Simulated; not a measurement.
Computed with DFT PBE, scalar-relativistic, plane waves, PAW. Each cell gets a short relaxation within its symmetry: 420 eV, a coarse mesh through Γ, smearing of 0.2 eV, at most 16 steps to 0.08 eV/Å and 0.8 GPa. No spin polarisation. Energies are free energies per atom, good to about 0.1 eV/atom between metallic cells, end volumes are rough, and groups of ends are read at 0.1 Å.

Two unrelaxed guesses for Be₃AgRh₄:

A.

```yaml
crystal:
  lattice:
    - [4.21307, 0.00000, 0.00000]
    - [-2.10653, 3.64862, 0.00000]
    - [0.00000, 0.00000, 6.95567]
  atoms:
    - { symbol: Be, position: [0.33333, 0.66667, 0.50000] }
    - { symbol: Be, position: [0.66667, 0.33333, 0.50000] }
    - { symbol: Be, position: [0.00000, 0.00000, 0.00000] }
    - { symbol: Ag, position: [0.00000, 0.00000, 0.50000] }
    - { symbol: Rh, position: [0.33333, 0.66667, 0.20177] }
    - { symbol: Rh, position: [0.33333, 0.66667, 0.79823] }
    - { symbol: Rh, position: [0.66667, 0.33333, 0.79823] }
    - { symbol: Rh, position: [0.66667, 0.33333, 0.20177] }
```

B.

```yaml
crystal:
  lattice:
    - [2.99180, 0.00000, 0.00000]
    - [-1.49590, 2.59097, 0.00000]
    - [0.00000, 0.00000, 11.00741]
  atoms:
    - { symbol: Be, position: [0.00000, 0.00000, 0.50000] }
    - { symbol: Be, position: [0.00000, 0.00000, 0.25286] }
    - { symbol: Be, position: [0.00000, 0.00000, 0.74714] }
    - { symbol: Ag, position: [0.00000, 0.00000, 0.00000] }
    - { symbol: Rh, position: [0.33333, 0.66667, 0.87392] }
    - { symbol: Rh, position: [0.33333, 0.66667, 0.37643] }
    - { symbol: Rh, position: [0.66667, 0.33333, 0.12608] }
    - { symbol: Rh, position: [0.66667, 0.33333, 0.62357] }
```

**Question.** Which is lower as given, and which after relaxing?

**Answer.** As given, A is lower by 0.57 eV/atom. Relaxed, B is lower by 0.51 eV/atom, so the order turns round. A goes from P6/mmm at 13.4 Å³/atom to P6/mmm at 13.8 Å³/atom and gains 0.02 eV/atom. B goes from P-3m1 at 10.7 Å³/atom to P-3m1 at 12.5 Å³/atom and gains 1.10 eV/atom. The closest pair in A goes from Be–Rh at 2.07 Å to Be–Rh at 2.11 Å. The closest pair in B goes from Be–Rh at 2.20 Å to Be–Rh at 2.30 Å. At the end: counting all near atoms (those within 1.25 times the shortest distance at each site; a plus sign parts nearer from farther groups; a slash parts the counts of unlike sites), A has Be 2+6/12+2, Ag 6, Rh 1+3 and B has Be 6+6, Ag 12, Rh 3+6/6+6.

Cost: of two of the runs behind this (PBE cell relaxation; inputs of 8 atoms), the shorter took 29 s of wall time and the longer 64 s, on one thread of Intel Xeon Platinum 8488C (Sapphire Rapids). Launch command: `dft run input.yaml --threads 1 --pin off --max-ram 2560MiB --backend cpu --events-out ev --progress --plain --runs-dir out`. The hosts were shared with other jobs. The program was a development build.
